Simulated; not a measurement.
input.yaml

```yaml
crystal:
  lattice:
    - [0.0, 2.0472888232, 2.0472888232]
    - [2.0472888232, 0.0, 2.0472888232]
    - [2.0472888232, 2.0472888232, 0.0]
  atoms:
    - { symbol: Nb, position: [0.0, 0.0, 0.0] }
hamiltonian:
  xc: blyp
  pseudopotentials:
    kind: paw
    paw:
      Nb: "pseudopotentials/Nb.paw"
basis:
  ecutwfc: 420
  fft_grid_basis: typed
kpoints:
  mp_grid: { grid: [14, 14, 14], shift: [0, 0, 0] }
magnetization:
  spin_polarized: false
scf:
  occupations: { method: fermi_dirac, width: 0.1 }
  lower_state_search: "off"
output:
  stress: true
```

Output

```
Engine: dft, aarch64-unknown-linux-gnu
Pseudopotentials: kind: paw
Pseudopotential: Nb, paw, valence charge 13, recommended cutoff 420 eV (normal) 
Functional definition: BLYP
  parameter beta = 0.0042
  parameter a = 0.04918
  parameter b = 0.132
  parameter c = 0.2533
  parameter d = 0.349
  exchange = b88_x(beta = beta)
  correlation = lyp_c(a = a, b = b, c = c, d = d)
Crystal: 1 atoms, lattice volume = 17.162 Å³
Basis set: ecut = 420 eV, 331 PW (Γ), exchange–correlation on 40×40×40 points (8 copies of the dense FFT grid, shifted against one another)
Bands: 11, of which v1, the nominal top of the filled ones, is band 7 counted from 1 (6 counted from 0)
Symmetry: 48 space group operations
Space group: Fm-3m (ITA 225), of the structure as read, at distance tolerance 2.6e-5 Å
k-points: 104 of 2744
Non-local potential: Nb, projectors of the file, l = 0: 3, l = 1: 2, l = 2: 2, l = 3: 1
PAW form: soft (Blöchl's): semilocal exchange-correlation on the pseudo side does not see the compensation charge
PAW frozen core: Nb, regenerated for the run's functional, and the local potential with it (the file was generated under x = pbe(κ = 0.804, μ = 0.2195149727645171), c = pbe(β = 0.06672455060314922))
PAW one-centre angular grid: Nb, 590 points (default); XC on 64 Gauss nodes
Initial density: superposition of atomic densities (neutral atoms: chi_scale 0, normalization atom), corrected by the library's trained network
Initial wavefunctions: pseudopotential atomic-orbital guess
Functional: x = b88, c = lyp
SCF iter   1: F=—  HF=-4564.679825 eV  |F-HF|=—  |Δ(HF+E_count)|=         —  Δρ=1.01e-2  dr2=1.81e-2  ethr=1.77e-3  ⟨swp⟩=5.0  Hψ=6730  notcnv=0
SCF iter   2: F=—  HF=-4564.674150 eV  |F-HF|=—  |Δ(HF+E_count)|=   5.68e-3  Δρ=2.80e-3  dr2=5.30e-4  ethr=1.39e-4  ⟨swp⟩=3.0  Hψ=2841  notcnv=0
SCF iter   3: F=—  HF=-4564.674508 eV  |F-HF|=—  |Δ(HF+E_count)|=   3.58e-4  Δρ=1.23e-3  dr2=7.86e-5  ethr=4.07e-6  ⟨swp⟩=2.6  Hψ=1624  notcnv=0
SCF iter   4: F=—  HF=-4564.674621 eV  |F-HF|=—  |Δ(HF+E_count)|=   1.13e-4  Δρ=3.86e-5  dr2=6.94e-8  ethr=7.69e-10  ⟨swp⟩=3.5  Hψ=4604  notcnv=0
iter 5 did not close the SCF: its close was put off for the readings that it lacked (scf_convergence_deferred on its scf_iter line)
SCF iter   5: F=-4564.674621 eV  HF=-4564.674621 eV  |F-HF|=4.25e-9  |Δ(HF+E_count)|=   2.10e-7  Δρ=5.07e-6  dr2=1.43e-9  ethr=5.34e-10  ⟨swp⟩=2.1  Hψ=1760  notcnv=0  defer=4
SCF iter   6: F=-4564.674621 eV  HF=-4564.674621 eV  |F-HF|=4.73e-11  |Δ(HF+E_count)|=   4.92e-9  Δρ=5.66e-7  dr2=1.57e-11  ethr=1.10e-11  ⟨swp⟩=1.8  Hψ=3459  notcnv=0
SCF 1 converged in 6 iterations: F = -4564.674621 eV  dr2 = 1.57e-11
SCF converged after 6 iterations
Free energy (F): -4564.674621 eV
Harris-Foulkes:  -4564.674621 eV  (|F-HF|=4.73e-11)
Internal energy: -4564.626929 eV  (E = F + TS)
E sigma→0 (E₀):  -4564.650775 eV
Entropy (-TS):   -0.047692 eV (-47.692 meV/atom)
Fermi energy:    19.726577 eV
--- Per-component energies (eV) ---
  E_band       = -47.072036
  E_kinetic    = 398.908658
  E_local      = -668.635914  (includes V_loc(G=0)·N_el)
  E_nonlocal   = 120.927125
  E_hartree    = 210.050487
  E_xc         = -173.561476
  E_vxc        = -210.304393  (∫ρ·V_xc dr)
  E_paw        = -3089.936620  (= ΣΔE_a)
  E_vpaw       = -108.068507  (= ΣTr[D̂ρ^β])
  E_aug_tail   = 0.000007  (compensation charges beyond the density's cutoff)
  E_ewald      = -1362.465999
  E_core_change = 0.086803  (= ΣΔE_core)
  E_smearing   = -0.047692  (= −TS)
  E_closure    = -0.000000  (closes the sum)
  Σ components = -4564.674621   (vs F -4564.674621, Δ=0.00e0)
--- Stress (GPa, compression-positive) ---
       24.092884       0.000000       0.000000
       -0.000000      24.092884      -0.000000
        0.000000      -0.000000      24.092884
  P = ⅓ Tr σ = 24.0929 GPa (240.929 kbar)
```

The BLYP equation of state behind this took 0.88 s of wall time on 2 threads (processor not recorded). The program was a development build.
